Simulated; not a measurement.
## Sn₂S₃ — S-33 NMR of the central transition

Cell: a COD entry, its atoms then relaxed with PBE in this cell.

Space group Pnma (No. 62); a = 8.8640, b = 3.7470, c = 14.0200 Å.

```csv
site,Wyckoff,site symmetry,x,y,z
Sn1,4c,.m.,0.1663,0.2500,0.9478
Sn5,4c,.m.,0.4902,0.7500,0.8303
S9,4c,.m.,0.2891,0.2500,0.7857
S13,4c,.m.,0.9806,0.7500,0.8919
S17,4c,.m.,0.3426,0.7500,0.0059
```

One atom of each set is listed.

Method: Kohn–Sham DFT, r2SCAN, plane waves and PAW, scalar-relativistic, 500 eV cutoff, Γ-centred 4×9×3 k-points, Fermi–Dirac smearing 0.02 eV.

S-33 has I = 3/2 and Q = -69.40 mb (Pyykkö 2018); at 18.8 T its Larmor frequency is ν₀ = 61.5 MHz. Only the quadrupole interaction is simulated: positions count from each site's isotropic chemical shift, and shift anisotropy, dipolar and J coupling are left out.

(1) What does the S-33 spectrum (static powder) show for each site?

## Answers

(1) 

```
site                               first shell  C_Q (MHz)     η  P_Q (MHz)  δ_QIS (ppm)  breadth (kHz)
  S9                       3 Sn at 2.52–2.66 Å      -8.77  0.07       8.78         -509            174
 S13                       4 Sn at 2.60–3.12 Å       6.54  0.25       6.61         -289            111
 S17  3 Sn at 2.57–2.79 Å; also 2 Sn at 3.31 Å       9.26  0.95       10.6         -737            340
```

δ_QIS = −(ν_Q²/30ν₀²)[I(I+1) − 3/4](1 + η²/3) × 10⁶ ppm with ν_Q = 3|C_Q|/[2I(2I−1)]; it falls as 1/B₀² in ppm, and the breadth as 1/B₀ in kHz.

The largest force is 0.3 eV/Å, so the atoms aren't at the calculated equilibrium and relaxing them would move these values. Without spin–orbit coupling (the program notes it for Sn) the gradients can shift by some per cent, and by up to a factor of two, as the program warns.

The run took 86 s of wall time (5.6 min of CPU time) and 3.3 GiB at its peak, on 4 threads of Arm Neoverse V1 (aarch64; 8 cores open to the job, memory cap 8.0 GiB, no GPU), a shared host with a load of 0.7 a core.
